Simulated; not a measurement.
Is this GeS structure stable?

The cell was found from a structure generator's guess, not taken from experiment.

Theory: DFT PBE+D3(BJ), scalar-relativistic, plane waves, PAW. Plane waves to 420 eV, a 12×12×1 mesh through Γ for the 4-atom cell and 0.02 eV Gaussian smearing; no spin polarisation.

The sheet is periodic along a and b; c holds vacuum.

```
Ge S
1.0
     3.48937    0.00000    0.00000
    -1.74469    3.02189    0.00000
     0.00000    0.00000   34.50441
Ge S
2 2
Direct
  0.00000 0.00000 0.20482
  0.66667 0.33333 0.33555
  0.33333 0.66667 0.24410
  0.00000 0.00000 0.37480
```

Formation energies are uncorrected and refer to the elements' standard structures at the same level.

**Question.** These tests were run: energy against the elements; phonons at Γ. What do they show?

**Answer.**

```
                       test                       result
energy against the elements               −0.195 eV/atom
               phonons at Γ  lowest optical mode 19 cm⁻¹
```

It fails none of these tests. Whether a mixture of other phases lies lower isn't tested here. Phonons away from Γ weren't computed.

The run for the phonons used a 12×12×1 k mesh.

Wall times, where recorded: PBE+D3(BJ) single point (4 atoms), 5.5 s; PBE+D3(BJ) cell relaxation (2 runs, 4 atoms), 35 to 77 s each; PBE+D3(BJ) phonon run, 5 min. They ran on one thread of Arm Neoverse V2. This isn't a like-for-like benchmark. The hosts were shared, and the program was a development build.
